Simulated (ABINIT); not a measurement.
# GaPO2 (Amm2) in ABINIT: single point with PBEsol

Aim: the single point of GaPO2 with PBEsol.

All numbers are computed with ABINIT 10.8.3 (patched build); they aren't measurements. Logs are shortened: lines on timing, memory, paths and dates and some standing lists are left out, and cuts for length are marked. The log counts tension as positive stress, the text compression.

## 1. Starting point

It takes space group Amm2 (No. 38, orthorhombic). The conventional cell has a = 3.567 Å, b = 3.522 Å, c = 9.397 Å, α = 90.00°, β = 90.00°, γ = 90.00°. Ga (site symmetry mm2) is surrounded by 2 P at 2.32 Å and 5 O at 2.58 to 2.59 Å. P (site symmetry mm2) has 2 Ga at 2.32 Å and 5 O at 2.59 Å as nearest neighbours. O (site symmetry mm2) is surrounded by 4 Ga at 2.59 Å and 3 P at 2.59 to 2.75 Å. Around O (site symmetry mm2) lie 3 Ga at 2.58 to 2.76 Å and 4 P at 2.59 Å.

The cell was built by a generator and needn't be a form met in nature.

## 2. Single point, PBEsol

File run.abi:

```
pp_dirpath "./"
pseudos "Ga.GGA_PBE-dft.xml, P.GGA_PBE-dft.xml, O.GGA_PBE-dft.xml"

acell 3*1.0 Angstrom
rprim
     3.5666086700     0.0000000000     0.0000000000
     0.0000000000     1.7611714900     4.6987342800
     0.0000000000    -1.7611714900     4.6987342800
ntypat 3
znucl 31 15 8
natom 4
typat 1 2 3 3
xred
     0.0000000000     0.5788279800     0.5788279800
     0.5000000000     0.4216629900     0.4216629900
     0.5000000000     0.1461790100     0.1461790100
     0.0000000000     0.8533300200     0.8533300200
chkprim 0
chksymtnons 0
tolsym 1.0e-6

ecut 12.6
pawecutdg 25.2
pawxcdev 0
pawovlp 30

kptopt 1
ngkpt 6 6 6
nshiftk 1
shiftk 0.0 0.0 0.0

ixc -116133

nband 19
occopt 3
tsmear 0.05 eV

nstep 100
tolvrs 1.0e-9

iomode 3
prtwf 0
prteig 0
prtebands 0
enunit 1
prtden 1
prtvha 1
prtvclmb 1
prtpot 1
```

Potentials or basis: unnamed-code PAW PBE default generated set, frozen core.

The run is started by

```
$ abinit run.abi > log 2>&1
```

run.abo:

```text
[... set-up lines left out ...]
 ETOT  1  -117.67996092199    -1.177E+02 5.291E-01 1.984E+01
 ETOT  2  -117.84787609387    -1.679E-01 1.083E-01 5.700E+01
 ETOT  3  -117.69849527868     1.494E-01 2.169E-02 1.933E+00
 ETOT  4  -117.70231899042    -3.824E-03 3.328E-02 3.005E-01
 ETOT  5  -117.70108956420     1.229E-03 1.536E-03 7.670E-02
 ETOT  6  -117.70104921981     4.034E-05 5.345E-03 4.300E-02
 ETOT  7  -117.70099459733     5.462E-05 3.510E-04 5.998E-03
 ETOT  8  -117.70098002300     1.457E-05 5.969E-04 1.609E-03
 ETOT  9  -117.70097723230     2.791E-06 1.122E-04 6.533E-05
 ETOT 10  -117.70097716041     7.188E-08 2.699E-04 1.453E-05
 ETOT 11  -117.70097714897     1.144E-08 1.715E-04 2.935E-06
 ETOT 12  -117.70097714406     4.910E-09 3.808E-04 3.289E-07
 ETOT 13  -117.70097714362     4.428E-10 2.643E-04 8.172E-08
 ETOT 14  -117.70097714345     1.683E-10 5.701E-04 3.719E-09
 ETOT 15  -117.70097714346    -7.120E-12 3.709E-04 1.209E-09
 ETOT 16  -117.70097714346     2.075E-12 7.600E-04 7.229E-11

 At SCF step   16       nres2   =  7.23E-11 < tolvrs=  1.00E-09 =>converged.

 Cartesian components of stress tensor (hartree/bohr^3)
  sigma(1 1)=  7.73664714E-04  sigma(3 2)=  0.00000000E+00
  sigma(2 2)=  9.85389283E-04  sigma(3 1)=  0.00000000E+00
  sigma(3 3)=  8.49177527E-04  sigma(2 1)=  0.00000000E+00

--- !ResultsGS
iteration_state: {dtset: 1, }
comment   : Summary of ground state results
lattice_vectors:
- [  6.7399136,   0.0000000,   0.0000000, ]
- [  0.0000000,   3.3281318,   8.8793209, ]
- [  0.0000000,  -3.3281318,   8.8793209, ]
lattice_lengths: [   6.73991,    9.48255,    9.48255, ]
lattice_angles: [ 41.094,  90.000,  90.000, ] # degrees, (23, 13, 12)
lattice_volume:   3.9834979E+02
convergence: {deltae:  2.075E-12, res2:  7.229E-11, residm:  7.600E-04, diffor: null, }
etotal    :  -1.17700977E+02
entropy   :   0.00000000E+00
fermie    :   8.54598558E-02
cartesian_stress_tensor: # hartree/bohr^3
- [  7.73664714E-04,   0.00000000E+00,   0.00000000E+00, ]
- [  0.00000000E+00,   9.85389283E-04,   0.00000000E+00, ]
- [  0.00000000E+00,   0.00000000E+00,   8.49177527E-04, ]
pressure_GPa:  -2.5579E+01
xred      :
- [  0.0000E+00,   5.7883E-01,   5.7883E-01, Ga]
- [  5.0000E-01,   4.2166E-01,   4.2166E-01,  P]
- [  5.0000E-01,   1.4618E-01,   1.4618E-01,  O]
- [  0.0000E+00,   8.5333E-01,   8.5333E-01,  O]
cartesian_forces: # hartree/bohr
- [ -0.00000000E+00,  -1.80454996E-18,   6.32834714E-02, ]
- [ -0.00000000E+00,   1.18802241E-18,  -4.89554665E-02, ]
- [ -0.00000000E+00,   3.53117209E-19,  -1.01606520E-02, ]
- [ -0.00000000E+00,   2.63410344E-19,  -4.16735285E-03, ]
force_length_stats: {min:   4.16735285E-03, max:   6.32834714E-02, mean:   3.16417357E-02, }
...

 Integrated electronic density in atomic spheres:
 ------------------------------------------------
 Atom  Sphere_radius  Integrated_density
    1        2.63806         12.00679380
    2        2.62861          3.97994599
    3        1.79524          5.33451924
    4        1.79524          5.32006807

================================================================================

 ----iterations are completed or convergence reached----

 Mean square residual over all n,k,spin=   10.446E-07; max=  76.004E-05
 reduced coordinates (array xred) for    4 atoms
       0.000000000000      0.578827980000      0.578827980000
       0.500000000000      0.421662990000      0.421662990000
       0.500000000000      0.146179010000      0.146179010000
       0.000000000000      0.853330020000      0.853330020000
 rms dE/dt=  2.9275E-01; max dE/dt=  4.3471E-01; dE/dt below (all hartree)
    1       0.000000000000     -0.561898470688     -0.561898470688
    2       0.000000000000      0.434707079711      0.434707079711
    3       0.000000000000      0.090235471057      0.090235471057
    4       0.000000000000      0.037019044527      0.037019044527

 cartesian coordinates (angstrom) at end:
    1      0.00000000000000    -0.00000000000000     5.43951774369831
    2      1.78330433500000     0.00000000000000     3.96256469144059
    3      1.78330433500000     0.00000000000000     1.37371265060693
    4      0.00000000000000     0.00000000000000     8.01914203425417

 cartesian forces (hartree/bohr) at end:
    1     -0.00000000000000    -0.00000000000000     0.06328347138491
    2     -0.00000000000000     0.00000000000000    -0.04895546653882
    3     -0.00000000000000     0.00000000000000    -0.01016065199591
    4     -0.00000000000000     0.00000000000000    -0.00416735285017
 frms,max,avg= 2.3313160E-02 6.3283471E-02   0.000E+00  0.000E+00 -1.777E-06 h/b

 cartesian forces (eV/Angstrom) at end:
    1     -0.00000000000000    -0.00000000000000     3.25416693789760
    2     -0.00000000000000     0.00000000000000    -2.51739130540162
    3     -0.00000000000000     0.00000000000000    -0.52248173289136
    4     -0.00000000000000     0.00000000000000    -0.21429389960461
 frms,max,avg= 1.1988109E+00 3.2541669E+00   0.000E+00  0.000E+00 -9.139E-05 e/A
 length scales=  1.889726125908  1.889726125908  1.889726125908 bohr
              =  1.000000000000  1.000000000000  1.000000000000 angstroms
 Fermi (or HOMO) energy (eV) =   2.32548   Average Vxc (eV)= -10.21871
 Eigenvalues (   eV  ) for nkpt=  52  k points:
 kpt#   1, nband= 19, wtk=  0.00463, kpt=  0.0000  0.0000  0.0000 (reduced coord)
 -14.67357  -13.72092  -12.08731  -12.04397  -11.94151  -11.93032  -11.87245   -7.68654
  -2.02679   -0.90005   -0.15381   -0.15262    0.47795    1.17695    1.93040    3.75805
   4.78927    4.95410    7.70572
 prteigrs : prtvol=0 or 1, do not print more k-points.

--- !EnergyTerms
iteration_state     : {dtset: 1, }
comment             : Components of total free energy in Hartree
kinetic             :  1.89028891681625E+01
hartree             :  4.37123875085640E+01
xc                  : -9.82993504526140E+00
Ewald energy        : -7.42077040696269E+01
psp_core            :  3.40565805493086E+00
local_psp           : -1.04936521433068E+02
PAW spherical_terms :  5.25262585263319E+00
internal            : -1.17700599963665E+02
'-kT*entropy'       : -3.77027248169384E-04
total_energy        : -1.17700976990914E+02
total_energy_eV     : -3.20280674642907E+03
...

--- !EnergyTermsDC
iteration_state     : {dtset: 1, }
comment             : '"Double-counting" decomposition of free energy'
band_energy         : -7.09662880659967E+00
Ewald energy        : -7.42077040696269E+01
psp_core            :  3.40565805493086E+00
xc_dc               : -4.26809987925262E+01
PAW spherical_terms :  2.87907349761124E+00
internal            : -1.17700600116211E+02
'-kT*entropy'       : -3.77027248169384E-04
total_energy_dc     : -1.17700977143459E+02
total_energy_dc_eV  : -3.20280675058004E+03
...

--- !EnergyTermsWithPAWCore
iteration_state     : {dtset: 1, }
comment             : 'Components of total free energy, including PAW core contributions'
Total energy        : -2.41201519492893E+03
Total energy DC     : -2.41201519508147E+03
Total energy (eV)   : -6.56342771003861E+04
Total energy DC (eV): -6.56342771045371E+04
...

 Cartesian components of stress tensor (hartree/bohr^3)
  sigma(1 1)=  7.73664714E-04  sigma(3 2)=  0.00000000E+00
  sigma(2 2)=  9.85389283E-04  sigma(3 1)=  0.00000000E+00
  sigma(3 3)=  8.49177527E-04  sigma(2 1)=  0.00000000E+00

-Cartesian components of stress tensor (GPa)         [Pressure= -2.5579E+01 GPa]
- sigma(1 1)=  2.27620017E+01  sigma(3 2)=  0.00000000E+00
- sigma(2 2)=  2.89911536E+01  sigma(3 1)=  0.00000000E+00
- sigma(3 3)=  2.49836654E+01  sigma(2 1)=  0.00000000E+00

== END DATASET(S) ==============================================================
================================================================================

 -outvars: echo values of variables after computation  --------
            acell      1.8897261259E+00  1.8897261259E+00  1.8897261259E+00 Bohr
           etotal     -1.1770097714E+02
            fcart     -0.0000000000E+00 -1.8045499649E-18  6.3283471385E-02
                      -0.0000000000E+00  1.1880224124E-18 -4.8955466539E-02
                      -0.0000000000E+00  3.5311720855E-19 -1.0160651996E-02
                      -0.0000000000E+00  2.6341034401E-19 -4.1673528502E-03
            rprim      3.5666086700E+00  0.0000000000E+00  0.0000000000E+00
                       0.0000000000E+00  1.7611714900E+00  4.6987342800E+00
                       0.0000000000E+00 -1.7611714900E+00  4.6987342800E+00
           strten      7.7366471358E-04  9.8538928290E-04  8.4917752653E-04
                       0.0000000000E+00  0.0000000000E+00  0.0000000000E+00
           xangst      0.0000000000E+00 -8.0906461828E-18  5.4395177437E+00
                       1.7833043350E+00  1.4280888836E-16  3.9625646914E+00
                       1.7833043350E+00  2.7064985959E-18  1.3737126506E+00
                       0.0000000000E+00  1.0790368324E-16  8.0191420343E+00
             xred      0.0000000000E+00  5.7882798000E-01  5.7882798000E-01
                       5.0000000000E-01  4.2166299000E-01  4.2166299000E-01
                       5.0000000000E-01  1.4617901000E-01  1.4617901000E-01
                       0.0000000000E+00  8.5333002000E-01  8.5333002000E-01
 Calculation completed.
```

It took 82 s on 1 thread of Intel Xeon 6975P-C (Granite Rapids), shared host; peak memory 0.33 GiB.

Results:

* Free energy: -3202.8068 eV
* Largest force: 3.254 eV/Å
* Band gap on the k mesh: none (metal or under the smearing width)

Forces in eV/Å, atoms in the order of the input:
```
Ga   0.000  0.000  3.254
P    0.000  0.000 -2.517
O    0.000  0.000 -0.522
O    0.000  0.000 -0.214
```

Levels at points of the mesh, in eV from the Fermi level:
| k point | band 13 | band 14 | band 15 | band 16 | band 17 | band 18 |
| --- | --- | --- | --- | --- | --- | --- |
| (0.00, 0.00, 0.00) | -1.85 | -1.15 | -0.40 | 1.43 | 2.46 | 2.63 |
| (0.50, 0.00, 0.00) | -1.49 | -0.99 | -0.37 | 1.16 | 1.51 | 2.73 |
| (0.00, 0.50, 0.00) | -1.21 | -0.90 | -0.40 | 0.27 | 0.79 | 3.70 |
| (0.50, 0.50, 0.00) | -2.35 | -1.34 | -0.65 | 0.85 | 2.54 | 2.91 |
| (0.00, 0.50, 0.50) | -1.22 | -1.18 | -0.64 | 1.30 | 2.36 | 2.61 |
| (0.50, 0.50, 0.50) | -1.61 | -1.06 | -0.61 | 0.55 | 1.57 | 3.14 |

Caveat: the cutoff is too short for stress, so the log's stress isn't used; the atomic spheres overlap; the PAW data sets were made with another functional, which shifts forces and pressure a little.
